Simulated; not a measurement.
The cell is PtSeTe (Janus 1T monolayer); cell and atoms were relaxed with r2SCAN. The sheet's in-plane cell has a = 3.850 Å, b = 3.850 Å (γ = 120.0°), and its outermost atoms lie 2.71 Å apart along the normal. Around Pt lie 3 Se at 2.58 Å and 3 Te at 2.63 Å; around Se lie 3 Pt at 2.58 Å; around Te lie 3 Pt at 2.63 Å.

```yaml
crystal:
  lattice:
    - [3.85020, 0.00000, 0.00000]
    - [-1.92510, 3.33437, 0.00000]
    - [0.00000, 0.00000, 30.29433]
  atoms:
    - { symbol: Pt, position: [0.00000, 0.00000, 0.29829] }
    - { symbol: Se, position: [0.33333, 0.66667, 0.34127] }
    - { symbol: Te, position: [0.66667, 0.33333, 0.25170] }
```
Two periodic directions, a and b.

The questions ask for values computed with a PAW code on this geometry. Note: simulated data, non-magnetic, for a generated structure that need not be the stable one.

Question: What gap does PBE give, and where are the band edges?

Answer: With PBE the valence top lies at Γ and the conduction bottom at K–Γ (0.20 of the way from K), 1.00 eV higher; the smallest vertical gap, at Γ–M (0.40 of the way from Γ), is 1.30 eV.

Question: Estimate the gap with r2SCANh on 6×6×1.

Answer: r2SCANh gives an indirect gap of 1.57 eV, from Γ to K–Γ (0.19 of the way from K); the least direct gap is 1.91 eV at Γ–M (0.40 of the way from Γ). The gap differs by +0.57 eV from PBE's.

Question: Estimate the gap with HSE06 on 6×6×1.

Answer: HSE06 gives an indirect gap of 1.48 eV, from Γ to K–Γ (0.19 of the way from K); the least direct gap is 1.83 eV at Γ–M (0.40 of the way from Γ). The gap differs by +0.48 eV from PBE's.

Question: What does PBE0 give for the gap (6×6×1 mesh)?

Answer: The PBE0 gap is indirect, 2.12 eV (Γ to K–Γ (0.19 of the way from K)), below the direct gap of 2.43 eV at Γ–M (0.40 of the way from Γ). The gap differs by +1.12 eV from PBE's.

No spin-orbit coupling is included; it can move band edges with weight on the heavy atoms by tenths of an eV.

Where an edge lies off the special points, it is a point of the mesh or the k point where a search put PBE's edge or least direct gap, reused for the other functionals, whose own edges may lie a little apart.

The meshes of the hybrids are coarse, so their gaps aren't converged to the digits shown.

Set aside, since their points miss a band edge that the other levels read or their mesh is too coarse: LC-ωPBE.

Wall time of the runs with 3 atoms in the input: PBE relaxation, 6.2 s on one NVIDIA H100 GPU, with 2 threads; r2SCAN relaxation, 13 s on one NVIDIA H100 GPU, with 2 threads; PBE band structure, 13 s on 2 threads; HSE06 single point, 34 s on one NVIDIA H100 GPU, with 2 threads; PBE0 single point, 37 s on one NVIDIA H100 GPU, with 2 threads; r2SCANh single point, 64 s on one NVIDIA H100 GPU, with 2 threads. They ran on 2 threads of AMD EPYC 7R13 (Zen 3), plus one NVIDIA H100 GPU for 5 of the runs. This isn't a like-for-like benchmark. The hosts were shared, so the times are rough. The program was a development build.
